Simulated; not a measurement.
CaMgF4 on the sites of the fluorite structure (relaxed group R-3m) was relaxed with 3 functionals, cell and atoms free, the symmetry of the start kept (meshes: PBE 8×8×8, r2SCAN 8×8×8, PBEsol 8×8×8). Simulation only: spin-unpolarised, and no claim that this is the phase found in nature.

The PBEsol result:
```cif
data_structure
_symmetry_space_group_name_H-M 'R-3m:H'
_symmetry_Int_Tables_number 166
_cell_length_a 3.7075
_cell_length_b 3.7075
_cell_length_c 17.6134
_cell_angle_alpha 90.000
_cell_angle_beta 90.000
_cell_angle_gamma 120.000
_cell_volume 209.67
loop_
_atom_site_label
_atom_site_type_symbol
_atom_site_symmetry_multiplicity
_atom_site_Wyckoff_symbol
_atom_site_fract_x
_atom_site_fract_y
_atom_site_fract_z
_atom_site_occupancy
Mg1 Mg 3 a 0.00000 0.00000 0.00000 1
F1 F 6 c 0.33333 0.66667 0.78476 1
F2 F 6 c 0.66667 0.33333 0.70194 1
Ca1 Ca 3 b 0.66667 0.33333 0.83333 1
```

The symmetry is R-3m (No. 166, trigonal); a = 3.707 Å, c = 17.613 Å in the conventional setting, 11.65 Å³ an atom. Around Mg lie 8 F at 2.08–2.23 Å; around F lie 1 Mg at 2.08 Å and 3 Ca at 2.31 Å; around F lie 3 Mg at 2.23 Å and 1 Ca at 2.31 Å; around Ca lie 8 F at 2.31 Å.

(1) How does the cell change with PBE?

(2) How does the cell change with r2SCAN?

(3) Held at the r2SCAN cell, what mean stress does PBE find, and does its sign point to its own minimum?

## Answers

(1) a = 3.768 Å, c = 17.816 Å; the volume differs by +4.5 % from PBEsol's. Around Mg lie 8 F at 2.10–2.26 Å; around F lie 1 Mg at 2.10 Å and 3 Ca at 2.34 Å; around F lie 3 Mg at 2.26 Å and 1 Ca at 2.34 Å (further sites aren't listed).

(2) a = 3.712 Å, c = 17.592 Å; the volume differs by +0.1 % from PBEsol's. Mg has 8 F at 2.07–2.23 Å; F has 1 Mg at 2.07 Å and 3 Ca at 2.31 Å; F has 3 Mg at 2.23 Å and 1 Ca at 2.32 Å (further sites aren't listed).

(3) Yes. PBE +4.12 GPa, and its relaxed volume is +4.3 % from r2SCAN's. Compression counts positive, so a positive stress asks for a larger cell.

Wall-clock times with 6 atoms in the input: PBE band structure, 4.2 s; PBEsol relaxation, 18 s; PBE relaxation, 18 s; r2SCAN relaxation, 23 s. They ran on 2 threads of AMD EPYC 7R13 (Zen 3). Launch command: `dft run input.yaml --threads 2 --pin off --max-ram 20275MiB --backend cpu --events-out ev --progress --plain --runs-dir out`. Each time covers all that its run computed. The hosts were shared with other jobs. The program was a development build.
